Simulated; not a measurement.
Start of a relaxation of CdCuO5:

```cif
data_structure
_symmetry_space_group_name_H-M 'Cmmm'
_symmetry_Int_Tables_number 65
_cell_length_a 5.3668
_cell_length_b 7.1390
_cell_length_c 4.8095
_cell_angle_alpha 90.000
_cell_angle_beta 90.000
_cell_angle_gamma 90.000
_cell_volume 184.27
loop_
_atom_site_label
_atom_site_type_symbol
_atom_site_symmetry_multiplicity
_atom_site_Wyckoff_symbol
_atom_site_fract_x
_atom_site_fract_y
_atom_site_fract_z
_atom_site_occupancy
Cd1 Cd 2 b 0.50000 0.00000 0.00000 1
Cu1 Cu 2 d 0.00000 0.00000 0.50000 1
O1 O 8 q 0.36193 0.84919 0.50000 1
O2 O 2 a 0.00000 0.00000 0.00000 1
```

All numbers below come from an electronic-structure code, DFT PBE, scalar-relativistic, plane waves, PAW. Cutoff 420 eV, Gaussian smearing, Γ-centred meshes. Cell and atoms relax first on a coarse mesh, the cell is then made exact in the group found at 0.06 to 0.08 Å, and last on a converged mesh; the steps can't lower the symmetry of their start. Collinear spin, starting moments Cu 1.0 μB.

A guess keeps its type if space group and coordination stay and the shape of the cell changes little (axis ratios within about 15 %, angles within 6°); the volume may change.

Question: Does it keep its structure type, or change into something else?

Answer: It doesn't keep its type. The symmetry stays Cmmm (No. 65). The volume per atom grows by 59.6 %, from 13.2 to 21.0 Å³. The shortest distance goes from 1.48 Å (O–O) to 1.31 Å (O–O). The end holds O–O pairs (shortest 1.31 Å, as in superoxide). Counting neighbours within 15 % of an atom's shortest distance, the start has Cd 10, Cu 6, O 1/4 and the end Cd 2, Cu 4, O 1/2. In detail, at the end Cd has 2 O at 1.94 Å; Cu has 4 O at 1.95 Å; around O on a site of symmetry m lie 1 O at 1.31 Å and 1 Cu at 1.95 Å; 1 more site not described.

```cif
data_structure
_symmetry_space_group_name_H-M 'Cmmm'
_symmetry_Int_Tables_number 65
_cell_length_a 3.8706
_cell_length_b 12.9970
_cell_length_c 5.8474
_cell_angle_alpha 90.000
_cell_angle_beta 90.000
_cell_angle_gamma 90.000
_cell_volume 294.16
loop_
_atom_site_label
_atom_site_type_symbol
_atom_site_symmetry_multiplicity
_atom_site_Wyckoff_symbol
_atom_site_fract_x
_atom_site_fract_y
_atom_site_fract_z
_atom_site_occupancy
Cd1 Cd 2 b 0.50000 0.00000 0.00000 1
Cu1 Cu 2 d 0.00000 0.00000 0.50000 1
O1 O 8 q 0.33082 0.88698 0.50000 1
O2 O 2 a 0.00000 0.00000 0.00000 1
```

The last run used collinear spin, an 8×8×6 mesh (in the run's order of axes) for its 7-atom cell and Gaussian smearing of 0.10 eV. No dispersion correction is applied, so the spacing and binding between layers, chains or molecules are poorly described. No Hubbard U is applied to the open shell of Cu. The magnetic state reached may not be the lowest. A structure relaxed within its symmetry needn't be a true minimum.

In counts of neighbours, a slash parts the counts of unlike sites.

Time and hardware: 4 of the runs behind this (inputs of 7 atoms; 1 unconverged or failed) lasted 74 s to 8.9 min of wall time each, on one thread of Intel Xeon 6975P-C (Granite Rapids). Launch command: `dft run input.yaml --threads 1 --pin off --max-ram 2560MiB --backend cpu --events-out ev --progress --plain --runs-dir out`. The hosts were shared, so the times are rough. The program was a development build.
